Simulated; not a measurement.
The cell below belongs to a search over invented structures; it isn't taken from experiment.

Input and command of a plane-wave DFT calculation:

```yaml
crystal:
  lattice:
    - [-2.8487228236, 2.8487228236, 5.1351298471]
    - [2.8487228236, -2.8487228236, 5.1351298471]
    - [2.8487228236, 2.8487228236, -5.1351298471]
  atoms:
    - { symbol: Cd, position: [0.5593401252, 0.1455678215, 0.0] }
    - { symbol: Cd, position: [0.1455678215, 0.5593401252, 0.0] }
    - { symbol: Cd, position: [0.4406598748, 0.4406598748, 0.5862276963] }
    - { symbol: Cd, position: [0.8544321785, 0.8544321785, 0.4137723037] }
    - { symbol: Te, position: [0.0, 0.0, 0.0] }
    - { symbol: O, position: [0.5, 0.5, 0.0] }
    - { symbol: O, position: [0.75, 0.25, 0.5] }
    - { symbol: O, position: [0.25, 0.75, 0.5] }
basis:
  ecutwfc: 420
kpoints:
  mp_grid: { grid: [8, 8, 8] }
hamiltonian:
  xc: pbe
scf:
  occupations: { method: gaussian, width: 0.1 }
output:
  forces: true
  stress: true
  eigenvalues: true
relax:
  adjacent_minimum: "off"
  f_tol: 0.01
  max_steps: 30
  cell: { stress_tol: 0.1, fix: [volume] }
```

```bash
dft run input.yaml --threads 1 --pin off --max-ram 2560MiB --backend cpu --events-out ev --progress --plain --runs-dir out
```

Processor: Intel(R) Xeon(R) 6975P-C (Granite Rapids), 1 thread, on a host shared with other jobs.

Question: Estimate time, memory and problem size.

Answer: About 2.7 min, peak memory 0.82 GiB. It solves 69 bands at 59 k points (after reduction by symmetry) with about 3265 plane waves, in 37 SCF iterations over 5 ionic steps.
